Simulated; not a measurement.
# Si3N4: what a guessed cell relaxes into, part 2 of 2

Aim: relax a trial structure of Si3N4 and see where it ends.

DFT PBE, scalar-relativistic, plane waves, PAW. The steps go on from the part before.

**4. Final relaxation**

The end of the coarse run is made exact in the group found at a tolerance of 0.06 Å and reduced to its primitive cell.

input.yaml reads:

```yaml
crystal:
  lattice:
    - [4.1318986109, 0.0, 0.0]
    - [0.0, 4.1318986109, 0.0]
    - [0.0, 0.0, 4.1318986109]
  atoms:
    - { symbol: Si, position: [0.0, 0.0, 0.5] }
    - { symbol: Si, position: [0.0, 0.5, 0.0] }
    - { symbol: Si, position: [0.5, 0.0, 0.0] }
    - { symbol: "N", position: [0.239498676, 0.239498676, 0.239498676] }
    - { symbol: "N", position: [0.239498676, 0.760501324, 0.760501324] }
    - { symbol: "N", position: [0.760501324, 0.239498676, 0.760501324] }
    - { symbol: "N", position: [0.760501324, 0.760501324, 0.239498676] }
basis:
  ecutwfc: 420
kpoints:
  mp_grid: { grid: [6, 6, 6] }
hamiltonian:
  xc: pbe
scf:
  occupations: { method: gaussian, width: 0.02 }
output:
  forces: true
  stress: true
  eigenvalues: true
relax:
  adjacent_minimum: "off"
  f_tol: 0.01
  max_steps: 80
  cell: { stress_tol: 0.05 }
```

On the command line:

```sh
$ dft run input.yaml --threads 1 --pin off --max-ram 2048MiB --backend cpu --events-out ev --progress --plain --runs-dir out
```

Standard output:

```text
Warning: RAYON_NUM_THREADS=1 ignored (pool sized by the plan → 1); use --threads N
Engine: dft, x86_64-unknown-linux-gnu
Pseudopotentials: kind: paw
Pseudopotential: Si, paw, valence charge 4, recommended cutoff 420 eV (normal), Si.paw
Pseudopotential: N, paw, valence charge 5, recommended cutoff 420 eV (normal), N.paw
Functional definition: PBE
  parameter kappa = 0.804
  parameter beta = 0.06672455060314922
  exchange = pbe_x(kappa = kappa, mu = beta*pi^2/3)
  correlation = pbe_c(beta = beta)
Crystal: 7 atoms, lattice volume = 70.542 Å³
Basis set: ecut = 420 eV, 1357 PW (Γ), exchange–correlation on 60×60×60 points (8 copies of the dense FFT grid, shifted against one another)
Bands: 23, of which v1, the nominal top of the filled ones, is band 16 counted from 1 (15 counted from 0)
Symmetry: 24 space group operations
Space group: P-43m (ITA 215), of the structure as read, at distance tolerance 4.1e-5 Å
k-points: 20 of 216 (time reversal used)
Non-local potential: Si, projectors of the file, l = 0: 2, l = 1: 2, l = 2: 2
Non-local potential: N, projectors of the file, l = 0: 2, l = 1: 2, l = 2: 1
PAW form: soft (Blöchl's): semilocal exchange-correlation on the pseudo side does not see the compensation charge
PAW one-centre angular grid: Si, 110 points (default); XC on 64 Gauss nodes
PAW one-centre angular grid: N, 110 points (default); XC on 64 Gauss nodes
Initial density: superposition of atomic densities (neutral atoms: chi_scale 0, normalization atom), corrected by the library's trained network
Initial wavefunctions: pseudopotential atomic-orbital guess
Functional: x = pbe(κ = 0.804, μ = 0.2195149727645171), c = pbe(β = 0.06672455060314922)
SCF iter   1: F=—  HF=-3449.200391 eV  |F-HF|=—  |Δ(HF+E_count)|=         —  Δρ=2.26e-3  dr2=1.79e-3  ethr=1.77e-3  ⟨swp⟩=7.3  Hψ=2718  notcnv=0
preconditioner: auto → Resta (q_TF=auto, 2.392 Å⁻¹)  ε∞=4.2  [insulator: Δε(μ)=2.737 eV  Ē_g=13.916 eV  σ=0.020 eV  W_gap=1.00  n_scr=18 (ndim 8)  ℏωp=25.0 eV  f_vac=0.000  D(μ)=0.00/eV (n_scr^D=0)  ε∞_Penn≈4.2]
SCF iter   2: F=—  HF=-3449.201700 eV  |F-HF|=—  |Δ(HF+E_count)|=   1.31e-3  Δρ=1.31e-3  dr2=6.76e-4  ethr=5.60e-6  ⟨swp⟩=2.4  Hψ=1020  notcnv=0  defer=27
SCF iter   3: F=—  HF=-3449.202173 eV  |F-HF|=—  |Δ(HF+E_count)|=   4.73e-4  Δρ=4.87e-4  dr2=1.08e-4  ethr=2.11e-6  ⟨swp⟩=3.0  Hψ=740  notcnv=0  defer=27
SCF iter   4: F=—  HF=-3449.202237 eV  |F-HF|=—  |Δ(HF+E_count)|=   6.41e-5  Δρ=1.23e-4  dr2=6.45e-6  ethr=3.37e-7  ⟨swp⟩=2.0  Hψ=660  notcnv=0  defer=27
SCF iter   5: F=—  HF=-3449.202348 eV  |F-HF|=—  |Δ(HF+E_count)|=   1.11e-4  Δρ=2.86e-5  dr2=5.29e-7  ethr=2.02e-8  ⟨swp⟩=2.5  Hψ=656  notcnv=0  defer=27
SCF iter   6: F=-3449.202348 eV  HF=-3449.202348 eV  |F-HF|=7.70e-9  |Δ(HF+E_count)|=   3.10e-7  Δρ=7.82e-6  dr2=4.10e-8  ethr=3.13e-10  ⟨swp⟩=10.1  Hψ=2292  notcnv=0
SCF 1 converged in 6 iterations: F = -3449.202348 eV  dr2 = 4.10e-8
relax step   1: F+E_penalty+E_count = -3449.20234839 eV  Δ(F+E_penalty+E_count) = +0.000e0 eV  max|allowed force component| = 1.985e-3 eV/Å  Δτ_max = 0.0000 Å  P = -0.164 GPa  Ω = 70.542 Å³  (6 SCF iters, dr2 threshold 1.00e-7 eV, accepted)
Crystal: 7 atoms, lattice volume = 70.511 Å³
Initial density: handed on by an earlier stage of this run
Initial wavefunctions: those handed on with the density
iter 1 solved again at ethr=1.79e-8 eV; its pass at ethr=3.10e-3 eV (dr2=5.73e-6 eV) is discarded
SCF iter   1: F=—  HF=-3449.202354 eV  |F-HF|=—  |Δ(HF+E_count)|=         —  Δρ=8.98e-5  dr2=5.33e-6  ethr=1.79e-8  ⟨swp⟩=1.9  Hψ=2341  notcnv=0
preconditioner: auto → Resta (q_TF=auto, 2.392 Å⁻¹)  ε∞=4.2  [insulator: Δε(μ)=2.728 eV  Ē_g=13.915 eV  σ=0.020 eV  W_gap=1.00  n_scr=18 (ndim 8)  ℏωp=25.0 eV  f_vac=0.000  D(μ)=0.00/eV (n_scr^D=0)  ε∞_Penn≈4.2]
SCF iter   2: F=—  HF=-3449.202463 eV  |F-HF|=—  |Δ(HF+E_count)|=   1.09e-4  Δρ=3.39e-5  dr2=5.64e-7  ethr=1.67e-8  ⟨swp⟩=2.7  Hψ=767  notcnv=0
SCF iter   3: F=—  HF=-3449.202463 eV  |F-HF|=—  |Δ(HF+E_count)|=   7.04e-8  Δρ=1.36e-5  dr2=1.04e-7  ethr=2.11e-10  ⟨swp⟩=4.7  Hψ=1597  notcnv=0
SCF iter   4: F=-3449.202463 eV  HF=-3449.202463 eV  |F-HF|=1.38e-9  |Δ(HF+E_count)|=   9.41e-9  Δρ=1.82e-6  dr2=2.06e-9  ethr=2.11e-10  ⟨swp⟩=4.4  Hψ=1594  notcnv=0
SCF 2 converged in 4 iterations: F = -3449.202463 eV  dr2 = 2.06e-9
relax step   2: F+E_penalty+E_count = -3449.20246281 eV  Δ(F+E_penalty+E_count) = -1.144e-4 eV  max|allowed force component| = 2.545e-3 eV/Å  Δτ_max = 0.0002 Å  P = -0.075 GPa  Ω = 70.511 Å³  energy of the carried Pulay correction = +9.481e-5 eV  (4 SCF iters, dr2 threshold 6.75e-8 eV, accepted)
Crystal: 7 atoms, lattice volume = 70.492 Å³
iter 1 solved again at ethr=1.26e-8 eV; its pass at ethr=3.10e-3 eV (dr2=4.03e-6 eV) is discarded
SCF iter   1: F=—  HF=-3449.202417 eV  |F-HF|=—  |Δ(HF+E_count)|=         —  Δρ=7.19e-5  dr2=3.81e-6  ethr=1.26e-8  ⟨swp⟩=1.1  Hψ=2270  notcnv=0
preconditioner: auto → Resta (q_TF=auto, 2.392 Å⁻¹)  ε∞=4.2  [insulator: Δε(μ)=2.728 eV  Ē_g=13.918 eV  σ=0.020 eV  W_gap=1.00  n_scr=18 (ndim 8)  ℏωp=25.0 eV  f_vac=0.000  D(μ)=0.00/eV (n_scr^D=0)  ε∞_Penn≈4.2]
SCF iter   2: F=—  HF=-3449.202526 eV  |F-HF|=—  |Δ(HF+E_count)|=   1.09e-4  Δρ=2.03e-5  dr2=3.56e-7  ethr=1.19e-8  ⟨swp⟩=2.2  Hψ=714  notcnv=0
SCF iter   3: F=—  HF=-3449.202526 eV  |F-HF|=—  |Δ(HF+E_count)|=   7.98e-8  Δρ=8.66e-6  dr2=5.97e-8  ethr=1.11e-9  ⟨swp⟩=2.8  Hψ=754  notcnv=0
SCF iter   4: F=-3449.202526 eV  HF=-3449.202525 eV  |F-HF|=1.01e-9  |Δ(HF+E_count)|=   1.10e-9  Δρ=1.48e-6  dr2=1.54e-9  ethr=4.39e-11  ⟨swp⟩=4.7  Hψ=1552  notcnv=0
SCF 3 converged in 4 iterations: F = -3449.202526 eV  dr2 = 1.54e-9
relax step   3: F+E_penalty+E_count = -3449.20252550 eV  Δ(F+E_penalty+E_count) = -6.269e-5 eV  max|allowed force component| = 7.781e-4 eV/Å  Δτ_max = 0.0000 Å  P = -0.007 GPa  Ω = 70.492 Å³  energy of the carried Pulay correction = +1.523e-4 eV  (4 SCF iters, dr2 threshold 1.41e-8 eV, accepted)
Initial wavefunctions: pseudopotential atomic-orbital guess (no wavefunctions were taken with the density)
iter 1 solved again at ethr=4.44e-7 eV; its pass at ethr=3.10e-3 eV (dr2=1.42e-4 eV) is discarded
SCF iter   1: F=—  HF=-3449.202274 eV  |F-HF|=—  |Δ(HF+E_count)|=         —  Δρ=5.32e-6  dr2=8.33e-9  ethr=4.44e-7  ⟨swp⟩=3.0  Hψ=4036  notcnv=0
eigensolver tolerance schedule: the retry pair's looser diagonalisation over-reported the residual by 17050.90 of it (diagonalisation noise at an unbounded share of the residual, at the tolerance the schedule requests for it); recorded, not acted on — ethr = c·dr2/N_el stays at c = 1.0e-1
preconditioner: auto → Resta (q_TF=auto, 2.392 Å⁻¹)  ε∞=4.2  [insulator: Δε(μ)=2.727 eV  Ē_g=13.917 eV  σ=0.020 eV  W_gap=1.00  n_scr=18 (ndim 8)  ℏωp=25.0 eV  f_vac=0.000  D(μ)=0.00/eV (n_scr^D=0)  ε∞_Penn≈4.2]
SCF iter   2: F=—  HF=-3449.202385 eV  |F-HF|=—  |Δ(HF+E_count)|=   1.10e-4  Δρ=3.06e-6  dr2=4.71e-9  ethr=2.60e-11  ⟨swp⟩=3.0  Hψ=1045  notcnv=0
SCF iter   3: F=—  HF=-3449.202385 eV  |F-HF|=—  |Δ(HF+E_count)|=  7.55e-11  Δρ=1.86e-6  dr2=1.39e-9  ethr=1.47e-11  ⟨swp⟩=2.0  Hψ=700  notcnv=0
SCF iter   4: F=—  HF=-3449.202385 eV  |F-HF|=—  |Δ(HF+E_count)|=   1.11e-9  Δρ=7.24e-7  dr2=2.82e-10  ethr=4.35e-12  ⟨swp⟩=2.0  Hψ=760  notcnv=0
SCF iter   5: F=-3449.202385 eV  HF=-3449.202385 eV  |F-HF|=3.41e-11  |Δ(HF+E_count)|=  4.50e-11  Δρ=3.40e-7  dr2=5.97e-11  ethr=1.00e-12  ⟨swp⟩=3.2  Hψ=1750  notcnv=0
SCF 4 converged in 5 iterations: F = -3449.202385 eV  dr2 = 5.97e-11
relax step   4: F+E_penalty+E_count = -3449.20238479 eV  Δ(F+E_penalty+E_count) = +1.407e-4 eV  max|allowed force component| = 7.523e-4 eV/Å  Δτ_max = 0.0000 Å  P = -0.010 GPa  Ω = 70.492 Å³  stress off target by 1.05e-2 GPa  SCF on the basis re-selected at this cell (its energy is not comparable with the rows above)  (5 SCF iters)
basis re-selected at this cell: Δ(F+E_penalty+E_count) = +1.407e-4 eV, ΔP = -0.004 GPa vs the last step (what re-selecting the basis moved, of the pressure what is left beyond the Pulay correction that the steps carried, after the strain that the cell walked since its last selection, with what the two solves' SCF thresholds leave and, on support functions, any second-order correction that the steps lacked; it is no measure of the basis error at this ecutwfc). This SCF's stress stands 1.05e-2 GPa from its target on what of the cell is left free (relax.cell.stress_tol is 5.00e-2 GPa) and its largest allowed force component is 7.52e-4 eV/Å (relax.f_tol is 1.00e-2 eV/Å): within both
SCF converged after 5 iterations
Free energy (F): -3449.202385 eV
Harris-Foulkes:  -3449.202385 eV  (|F-HF|=3.41e-11)
Internal energy: -3449.202385 eV  (E = F + TS)
E sigma→0 (E₀):  -3449.202385 eV
Fermi energy:    9.760843 eV
--- Per-component energies (eV) ---
  E_band       = 50.002965
  E_kinetic    = 670.824151
  E_local      = -931.767958  (includes V_loc(G=0)·N_el)
  E_nonlocal   = 254.171982
  E_hartree    = 298.751872
  E_xc         = -412.570189
  E_vxc        = -454.883095  (∫ρ·V_xc dr)
  E_paw        = -2049.135304  (= ΣΔE_a)
  E_vpaw       = -85.846464  (= ΣTr[D̂ρ^β])
  E_aug_tail   = 0.000415  (compensation charges beyond the density's cutoff)
  E_ewald      = -1279.477354
  E_smearing   = -0.000000  (= −TS)
  E_closure    = 0.000000  (closes the sum)
  Σ components = -3449.202385   (vs F -3449.202385, Δ=0.00e0)
--- Forces (eV/Å), atoms counted from 1 ---
  atom   1  Si     0.00000000     0.00000000     0.00000000
  atom   2  Si    -0.00000000     0.00000000    -0.00000000
  atom   3  Si    -0.00000000     0.00000000    -0.00000000
  atom   4  N     -0.00075230    -0.00075230    -0.00075230
  atom   5  N     -0.00075230     0.00075230     0.00075230
  atom   6  N      0.00075230    -0.00075230     0.00075230
  atom   7  N      0.00075230     0.00075230    -0.00075230
  max |Σ_I F_I| component: 9.43e-17 eV/Å
--- Stress (GPa, compression-positive) ---
       -0.010476       0.000000       0.000000
        0.000000      -0.010476      -0.000000
        0.000000      -0.000000      -0.010476
  P = ⅓ Tr σ = -0.0105 GPa (-0.105 kbar)
--- Band table (eV; the first three rows and the last of 20) ---
  k-point 0: bands = ["-9.5865", "-5.7172", "-5.7172", "-5.7172", "-0.2259", "-0.2259", "3.8984", "3.8984", "3.8984", "3.9176", "5.0595", "5.0595", "5.0595", "8.1942", "8.1942", "8.1942", "11.1246", "11.1246", "11.1246", "12.5714", "15.2132", "15.2132", "18.6076"]
  k-point 1: bands = ["-9.4329", "-6.1148", "-5.6947", "-5.6947", "-0.0981", "0.2150", "3.6017", "3.7268", "3.7268", "4.0355", "4.7553", "5.0010", "5.0010", "7.7314", "8.1379", "8.1379", "11.3817", "11.7313", "11.7313", "13.1937", "15.5587", "15.8176", "18.9142"]
  k-point 2: bands = ["-9.0118", "-6.9454", "-5.6486", "-5.6486", "0.2180", "1.2213", "2.9770", "3.3594", "3.3594", "3.5968", "4.7639", "5.0076", "5.0076", "6.7934", "7.9587", "7.9587", "12.3116", "13.1663", "13.1663", "14.1260", "16.3954", "17.3373", "18.2072"]
  k-point 19: bands = ["-6.8241", "-6.8241", "-6.8241", "-6.6946", "-0.5580", "-0.5580", "-0.5580", "2.9650", "5.5632", "5.5632", "5.6583", "5.6583", "5.6583", "8.3971", "8.3971", "8.3971", "14.1049", "14.1049", "14.1049", "16.8058", "16.8058", "16.8058", "18.4183"]
--- Relaxed structure (3 steps of the walk, 3 accepted, 1 SCFs on fresh bases) ---
  F+E_penalty+E_count = -3449.20238479 eV   max|allowed force component| = 7.523e-4 eV/Å   (the final SCF, on the basis selected at the relaxed cell)
  cell:  # Å, volume = 70.4921 Å³
    - [4.130921151905397, -4.172848212839011e-34, -6.780878345863392e-34]
    - [-4.333342374871281e-34, 4.130921151905397, 1.829633447167874e-33]
    - [-6.780878345863392e-34, 1.829633447167874e-33, 4.130921151905397]
  atoms:
    - { symbol: Si, position: [-3.982827670231553e-21, -9.371359224073562e-22, 0.5] }
    - { symbol: Si, position: [-3.982827670231568e-21, 0.5, 1.1714199030094247e-22] }
    - { symbol: Si, position: [0.5, -9.371359224073803e-22, 1.1714199030090655e-22] }
    - { symbol: N, position: [0.23952666447682022, 0.23952666447682022, 0.23952666447682022] }
    - { symbol: N, position: [0.23952666447682022, 0.7604733355231797, 0.7604733355231797] }
    - { symbol: N, position: [0.7604733355231797, 0.23952666447682022, 0.7604733355231797] }
    - { symbol: N, position: [0.7604733355231797, 0.7604733355231797, 0.23952666447682022] }
```

It took 11 s on 1 thread of Intel Xeon Platinum 8488C (Sapphire Rapids), shared host; peak memory 0.37 GiB.

Relaxation path:

```
step  E - E(step 1) (eV/cell)  largest force component (eV/Å)  pressure (GPa)  volume (Å³)
   1                   0.0000                          0.0020           -0.16        70.54
   2                  -0.0001                          0.0025           -0.07        70.51
   3                  -0.0002                          0.0008           -0.01        70.49
   4                   0.0000                          0.0008           -0.01        70.49
```

Step 1 is the start. Step 4 repeats the geometry before it on a plane-wave basis chosen anew for that cell, so its energy need not be comparable with the rows above.

|  | before | after | change |
| --- | --- | --- | --- |
| a (Å) | 4.132 | 4.131 | 0.0 % |
| b (Å) | 4.132 | 4.131 | 0.0 % |
| c (Å) | 4.132 | 4.131 | 0.0 % |
| volume (Å³/atom) | 10.08 | 10.07 | -0.1 % |
| shortest distance (Å) | 1.766 | 1.765 | 0.0 % |
| space group (0.01 Å) | P-43m | P-43m | same |

The run keeps the 24 symmetry operations of the start, so it could not have lowered the symmetry.

**5. Results**

This closing draws on all 2 parts. Changes of volume or cell count from the first structure of part 1.

| quantity | value |
| --- | --- |
| symmetry at the end (tolerance 0.02 Å) | space group P-43m (No. 215) |
| conventional cell | a = 4.131 Å, b = 4.131 Å, c = 4.131 Å, α = 90.00°, β = 90.00°, γ = 90.00° |
| volume | 10.07 Å³/atom |
| energy over the elements (uncorrected; H, N, O, F and Cl as molecules) | -0.82 eV/atom |
| gap on the mesh | 2.73 eV |

The space group P-43m (No. 215) is kept, and the volume per atom shrinks by 0.8 % from the first guess. It lies below the elements, which doesn't yet make it stable: competing phases were not computed in this session. No finished test with a distortion of lower symmetry is shown, so the end may be a saddle point.
